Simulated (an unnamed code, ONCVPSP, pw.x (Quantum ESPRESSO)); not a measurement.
**Equation-of-state test of one ONCV potential (titanium)**

titanium, optimised norm-conserving Vanderbilt (ONCV), made with ONCVPSP 4.0.1.1 (patched build) (PBEsol, scalar-relativistic). Core [Ne], reference 3s2 3p6 3d2 4s1.75 (charge +0.25). Waves: 3s+4s: rc 1.60 bohr, ncon 3, nbas 8, qcut 5.8 1/bohr, 2 projectors; 3p: rc 1.20 bohr, ncon 4, nbas 8, qcut 8 1/bohr, 1 projector; 3d: rc 1.75 bohr, ncon 3, nbas 7, qcut 9.3 1/bohr, 2 projectors, debl 2.4 Ha. Local part: polynomial inside 0.80 bohr (lpopt 5, dvloc0 0 Ha). Core correction: Teter function, fcfact 5.5, rcfact 1.6.

Atomic tests: cutoffs needed: 30 Ha and 35 Ha (the cutoffs (Ha) at which the residual kinetic energy of the hardest occupied pseudo-wave falls to 1 and 0.1 mHa per electron); ghost test: no bound ghost flagged; GHOST(+) flagged for s at 149.1 eV; largest excitation error: -288 meV (all-electron minus pseudo) for 3s1 3p6 3d2 4s2, out of 4 test configurations.

Crystal test: sc Ti in pw.x 7.5, no spin, 13³ k-points, Fermi–Dirac smearing 0.01 Ry, cutoffs 80/320 Ry. The reference is all-electron LAPW (unnamed code) with the same functional, mesh and smearing; V0 and B0 come from Birch–Murnaghan fits to the pressures at five volumes. Errors are pseudo minus all-electron; Δ is the rms difference of the E(V) curves that follow from these fits, minima aligned, over ±6 % about the mean V0. Mesh and smearing are coarse, so the numbers serve the comparison and aren't converged zero-temperature values; the lattice is a test structure that the element need not adopt.

All-electron: a0 = 2.601 Å (V0 = 17.59 Å³/atom), B0 = 83.9 GPa.

Q: How far does the potential miss the all-electron equation of state?

A: mean pressure error (GPa): -0.22; a0 (Å): 2.598; a0 error (%): -0.09; B0 error (%): +0.4; Δ (meV/atom): 0.8.

```csv
V (Å³/atom),P all-electron (GPa),P pseudo (GPa)
16.796,4.20,3.96
17.238,1.76,1.53
17.680,-0.42,-0.64
18.122,-2.37,-2.58
18.564,-4.12,-4.30
```

Q: At the middle volume, how do free energy and pressure move when the wave cutoff is lowered (ecutrho kept at four times it)?

A:

| cutoff (Ry) | shift of F (meV/atom) | shift of P (GPa) |
| --- | --- | --- |
| 36 | +2502.2 | -73.48 |
| 48 | +423.5 | -19.74 |
| 64 | +22.7 | -1.84 |

The run at the middle volume (84 k-points, 8 iterations) took about 13 s on one core of a shared host (Neoverse-V2, 96 threads, 742 GiB, load 44).
